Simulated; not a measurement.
# MoC: equation of state

How stiff is MoC, and at what volume does the pressure vanish? The cell is scaled evenly, atoms carried along, and solved with LAPW, PAW and all-electron datasets made for the crystal.

Method: DFT PBE, scalar-relativistic.

1 further run of the same task is left out (set aside as unsound or not needed).

**1. The starting structure**

Symmetry: Fm-3m, No. 225, cubic system. The conventional cell has a = 4.368 Å, b = 4.368 Å, c = 4.368 Å, α = 90.00°, β = 90.00°, γ = 90.00°. Mo (site symmetry m-3m) has 6 C at 2.18 Å as nearest neighbours. Around C (site symmetry m-3m) lie 6 Mo at 2.18 Å.

Structure file:

```
Mo C
1.0
     0.00000    2.18393    2.18393
     2.18393    0.00000    2.18393
     2.18393    2.18393    0.00000
Mo C
1 1
Cartesian
  0.0000 0.0000 0.0000
  2.1839 2.1839 2.1839
```

The cell was relaxed by PAW from a hypothetical start (rocksalt type); it needn't be the stable phase of this composition.

Atoms are numbered in the order of the input: Mo1, C2.

**2. Volume × 0.96, LAPW**

input.yaml reads:

```yaml
crystal:
  lattice:
    - [0.0, 2.154416489, 2.154416489]
    - [2.154416489, 0.0, 2.154416489]
    - [2.154416489, 2.154416489, 0.0]
  atoms:
    - { symbol: Mo, position: [0.0, 0.0, 0.0] }
    - { symbol: C, position: [0.5, 0.5, 0.5] }
kpoints:
  mp_grid: { grid: [16, 16, 16] }
scf:
  occupations: { method: fermi_dirac, width: 0.08 }
hamiltonian:
  xc: pbe
  pseudopotentials: { kind: all_electron, lapw: { basis_error: 0.00025 } }
output:
  forces: true
  stress: true
  eigenvalues: true
```

The log of the run (excerpt; [...] marks lines left out):

```text
LAPW: plane waves up to 9.813 Å⁻¹, error target 2.5e-4 eV per atom; small_component_spin mean_spin; C in spheres of 0.943 Å, 6 of its electrons in bands, Dirac shells []; Mo in spheres of 1.212 Å, 32 of its electrons in bands, Dirac shells []
[...]
Pseudopotentials: kind: all_electron
Pseudopotential: Mo, LAPW, valence charge 32, Koelling and Harmon's equation, gaussian nucleus
Pseudopotential: C, LAPW, valence charge 6, Koelling and Harmon's equation, gaussian nucleus
Functional definition: PBE
[...]
Crystal: 2 atoms, lattice volume = 19.999 Å³
Basis set: ecut = 366.8944418992568 eV, 331 PW (Γ), exchange–correlation at level 2
Bands: 23, of which v1, the nominal top of the filled ones, is band 19 counted from 1 (18 counted from 0)
Symmetry: 48 space group operations
Space group: Fm-3m (ITA 225), of the structure as read, at distance tolerance 2.7e-5 Å
k-points: 145 of 4096
[...]
SCF iter   1: F=—  HF=-111217.976738 eV  |F-HF|=—  |Δ(HF+E_count)|=         —  Δρ=1.96e-1  dr2=9.27e0  ethr=2.44e-2  ⟨swp⟩=2.0  Hψ=39453  notcnv=0
[...]
the basis was enlarged: its passes take 248.9 KiB over the memory plan, 1 of 1 planned eigensolver slots
[...]
SCF iter  10: F=-111214.353525 eV  HF=-111214.353525 eV  |F-HF|=3.28e-8  |Δ(HF+E_count)|=   1.37e-7  Δρ=1.01e-5  dr2=2.57e-8  ethr=1.31e-9  ⟨swp⟩=2.0  Hψ=10986  notcnv=0
[...]
SCF converged after 10 iterations
Free energy (F): -111214.353525 eV
[...]
E sigma→0 (E₀):  -111214.341175 eV
Entropy (-TS):   -0.024701 eV (-12.350 meV/atom)
Fermi energy:    23.213213 eV
[...]
--- Forces (eV/Å), atoms counted from 1 ---
  atom   1  Mo    -0.00000000     0.00000000     0.00000000
  atom   2  C      0.00000000    -0.00000000    -0.00000000
[...]
--- Stress (GPa, compression-positive) ---
       14.779985       0.000000       0.000000
        0.000000      14.779985       0.000000
        0.000000       0.000000      14.779985
  P = ⅓ Tr σ = 14.7800 GPa (147.800 kbar)
--- Band table (eV; the first three rows and the last of 145) ---
[...]
```

Run time: 38 s. Hardware: 1 thread, shared host.

Result: pressure 14.78 GPa; no gap.

**3. Volume × 0.96, PAW**

input.yaml, as its differences from that of step 2:

```diff
@@ -14,3 +14,3 @@
   xc: pbe
-  pseudopotentials: { kind: all_electron, lapw: { basis_error: 0.00025 } }
+  pseudopotentials: { kind: paw }
 output:
@@ -19 +19,2 @@
   eigenvalues: true
+  efg: { contact_densities: true }
```

The log of the run (excerpt; [...] marks lines left out):

```text
Mo: output.efg is read without spin–orbit coupling, which moves field gradients at and beside such atoms by some per cent and up to a factor of two; PAW files take it under magnetization.noncollinear and magnetization.spin_orbit
[...]
Pseudopotentials: kind: paw
Pseudopotential: Mo, paw, valence charge 14, recommended cutoff 420 eV (normal)
Pseudopotential: C, paw, valence charge 4, recommended cutoff 420 eV (normal)
[... 1 set-up line as earlier in the session ...]
[...]
Crystal: 2 atoms, lattice volume = 19.999 Å³
Basis set: ecut = 420 eV, 387 PW (Γ), exchange–correlation on 48×48×48 points (8 copies of the dense FFT grid, shifted against one another)
Bands: 13, of which v1, the nominal top of the filled ones, is band 9 counted from 1 (8 counted from 0)
[... 2 set-up lines as earlier in the session ...]
k-points: 145 of 4096
[...]
  atom   1  Mo    -0.00000000     0.00000000     0.00000000
  atom   2  C      0.00000000     0.00000000     0.00000000
[...]
--- Stress (GPa, compression-positive) ---
       14.852331      -0.000000       0.000000
        0.000000      14.852331       0.000000
       -0.000000       0.000000      14.852331
  P = ⅓ Tr σ = 14.8523 GPa (148.523 kbar)
--- PAW observables at the nuclei: V_zz in 10²¹ V/m², potentials from the cell's mean, atoms counted from 1 ---
  atom   1  Mo V_zz =    -0.000000   η = 0.0000   by run symmetry: forbidden
            electrostatic potential = -6361.785980 V   contact ρ = 595254.047940 e/Å³
  atom   2  C  V_zz =    -0.000000   η = 0.0000   by run symmetry: forbidden
            electrostatic potential = -428.495458 V   contact ρ = 869.206686 e/Å³
--- Band table (eV; the first three rows and the last of 145) ---
  k-point 0: bands = ["-40.8577", "-14.6264", "-14.6264", "-14.6264", "6.6428", "18.6441", "18.6441", "18.6441", "20.2158", "20.2158", "20.6590", "20.6590", "20.6590", "29.7634", "31.5836", "43.7468", "43.7468"]
[...]
```

Wall time 4 s (1 thread, shared host).

This run gives: pressure 14.85 GPa; no gap.

**4. Volume × 0.96, crystal datasets**

input.yaml, as its differences from that of step 3:

```diff
@@ -14,3 +14,3 @@
   xc: pbe
-  pseudopotentials: { kind: paw }
+  pseudopotentials: { kind: all_electron, datasets: crystal }
 output:
```

The log of the run (excerpt; [...] marks lines left out):

```text
[...]
band count auto-derived: 15 (N_el = 18.0; filled up to band 9; 13 by the electrons, moments and atoms)
Mo: output.efg is read without spin–orbit coupling, which moves field gradients at and beside such atoms by some per cent and up to a factor of two; PAW files take it under magnetization.noncollinear and magnetization.spin_orbit
[...]
[... 1 set-up line as earlier in the session ...]
Pseudopotential: Mo, paw, valence charge 14, recommended cutoff 360 eV (normal), Koelling and Harmon's equation, gaussian nucleus
Pseudopotential: C, paw, valence charge 4, recommended cutoff 360 eV (normal), Koelling and Harmon's equation, gaussian nucleus
[... 1 set-up line as earlier in the session ...]
[...]
Crystal: 2 atoms, lattice volume = 19.999 Å³
Basis set: ecut = 360 eV, 331 PW (Γ), exchange–correlation on 40×40×40 points (8 copies of the dense FFT grid, shifted against one another)
[...]
--- Forces (eV/Å), atoms counted from 1 ---
  atom   1  Mo    -0.00000000     0.00000000     0.00000000
  atom   2  C      0.00000000    -0.00000000     0.00000000
[...]
--- Stress (GPa, compression-positive) ---
       14.779395      -0.000000       0.000000
       -0.000000      14.779395       0.000000
        0.000000      -0.000000      14.779395
  P = ⅓ Tr σ = 14.7794 GPa (147.794 kbar)
--- PAW observables at the nuclei: V_zz in 10²¹ V/m², potentials from the cell's mean, atoms counted from 1 ---
  atom   1  Mo V_zz =    -0.000000   η = 0.0000   by run symmetry: forbidden
            electrostatic potential = -6361.850182 V   contact ρ = 595308.156622 e/Å³
  atom   2  C  V_zz =    +0.000000   η = 0.0000   by run symmetry: forbidden
            electrostatic potential = -428.506484 V   contact ρ = 869.356490 e/Å³
--- Band table (eV; the first three rows and the last of 145) ---
  k-point 0: bands = ["-38.9416", "-12.7080", "-12.7080", "-12.7080", "8.5641", "20.5617", "20.5617", "20.5617", "22.1313", "22.1313", "22.5718", "22.5718", "22.5718", "31.7096"]
[...]
```

Wall time 12 s (1 thread, shared host).

Result: pressure 14.78 GPa; no gap.

**5. Volume × 0.98, LAPW**

input.yaml reads:

```yaml
crystal:
  lattice:
    - [0.0, 2.1692750032, 2.1692750032]
    - [2.1692750032, 0.0, 2.1692750032]
    - [2.1692750032, 2.1692750032, 0.0]
  atoms:
    - { symbol: Mo, position: [0.0, 0.0, 0.0] }
    - { symbol: C, position: [0.5, 0.5, 0.5] }
kpoints:
  mp_grid: { grid: [16, 16, 16] }
scf:
  occupations: { method: fermi_dirac, width: 0.08 }
hamiltonian:
  xc: pbe
  pseudopotentials: { kind: all_electron, lapw: { basis_error: 0.00025 } }
output:
  forces: true
  stress: true
  eigenvalues: true
```

The log of the run (excerpt; [...] marks lines left out):

```text
LAPW: plane waves up to 9.749 Å⁻¹, error target 2.5e-4 eV per atom; small_component_spin mean_spin; C in spheres of 0.949 Å, 6 of its electrons in bands, Dirac shells []; Mo in spheres of 1.220 Å, 32 of its electrons in bands, Dirac shells []
[...]
[... 4 set-up lines as earlier in the session ...]
[...]
Crystal: 2 atoms, lattice volume = 20.416 Å³
Basis set: ecut = 362.0975184732749 eV, 331 PW (Γ), exchange–correlation at level 2
Bands: 23, of which v1, the nominal top of the filled ones, is band 19 counted from 1 (18 counted from 0)
[... 2 set-up lines as earlier in the session ...]
k-points: 145 of 4096
[...]
SCF iter   1: F=—  HF=-111218.005888 eV  |F-HF|=—  |Δ(HF+E_count)|=         —  Δρ=1.93e-1  dr2=9.30e0  ethr=2.45e-2  ⟨swp⟩=2.0  Hψ=39194  notcnv=0
[...]
the basis was enlarged: its passes take 248.9 KiB over the memory plan, 1 of 1 planned eigensolver slots
[...]
SCF iter  10: F=-111214.381605 eV  HF=-111214.381605 eV  |F-HF|=5.07e-8  |Δ(HF+E_count)|=   1.55e-7  Δρ=1.19e-5  dr2=3.76e-8  ethr=1.50e-9  ⟨swp⟩=2.0  Hψ=10991  notcnv=0
[...]
SCF converged after 10 iterations
Free energy (F): -111214.381605 eV
[...]
E sigma→0 (E₀):  -111214.368879 eV
Entropy (-TS):   -0.025452 eV (-12.726 meV/atom)
Fermi energy:    22.671554 eV
[...]
--- Forces (eV/Å), atoms counted from 1 ---
  atom   1  Mo    -0.00000000     0.00000000    -0.00000000
  atom   2  C      0.00000000    -0.00000000     0.00000000
[...]
--- Stress (GPa, compression-positive) ---
        6.959891       0.000000      -0.000000
        0.000000       6.959891      -0.000000
       -0.000000      -0.000000       6.959891
  P = ⅓ Tr σ = 6.9599 GPa (69.599 kbar)
--- Band table (eV; the first three rows and the last of 145) ---
[...]
```

It took 39 s on 1 thread, shared host.

This run gives: pressure 6.96 GPa; no gap.

**6. Volume × 0.98, PAW**

input.yaml, as its differences from that of step 5:

```diff
@@ -14,3 +14,3 @@
   xc: pbe
-  pseudopotentials: { kind: all_electron, lapw: { basis_error: 0.00025 } }
+  pseudopotentials: { kind: paw }
 output:
@@ -19 +19,2 @@
   eigenvalues: true
+  efg: { contact_densities: true }
```

The log of the run (excerpt; [...] marks lines left out):

```text
Mo: output.efg is read without spin–orbit coupling, which moves field gradients at and beside such atoms by some per cent and up to a factor of two; PAW files take it under magnetization.noncollinear and magnetization.spin_orbit
[...]
[... 4 set-up lines as earlier in the session ...]
[...]
Crystal: 2 atoms, lattice volume = 20.416 Å³
Basis set: ecut = 420 eV, 411 PW (Γ), exchange–correlation on 48×48×48 points (8 copies of the dense FFT grid, shifted against one another)
Bands: 13, of which v1, the nominal top of the filled ones, is band 9 counted from 1 (8 counted from 0)
[... 2 set-up lines as earlier in the session ...]
k-points: 145 of 4096
[...]
  atom   1  Mo    -0.00000000    -0.00000000    -0.00000000
  atom   2  C      0.00000000    -0.00000000     0.00000000
[...]
--- Stress (GPa, compression-positive) ---
        7.028689       0.000000       0.000000
        0.000000       7.028689      -0.000000
       -0.000000       0.000000       7.028689
  P = ⅓ Tr σ = 7.0287 GPa (70.287 kbar)
--- PAW observables at the nuclei: V_zz in 10²¹ V/m², potentials from the cell's mean, atoms counted from 1 ---
  atom   1  Mo V_zz =    +0.000000   η = 0.0000   by run symmetry: forbidden
            electrostatic potential = -6361.179405 V   contact ρ = 595253.054898 e/Å³
  atom   2  C  V_zz =    -0.000000   η = 0.0000   by run symmetry: forbidden
            electrostatic potential = -427.903018 V   contact ρ = 869.197717 e/Å³
--- Band table (eV; the first three rows and the last of 145) ---
  k-point 0: bands = ["-41.3502", "-15.1333", "-15.1333", "-15.1333", "6.2880", "18.2205", "18.2205", "18.2205", "19.7401", "19.7401", "20.1964", "20.1964", "20.1964", "29.0232", "31.1147", "42.9090", "42.9090"]
[...]
```

Wall time 4.1 s (1 thread, shared host).

In short: pressure 7.03 GPa; no gap.

(Part 1 of 2 ends here.)
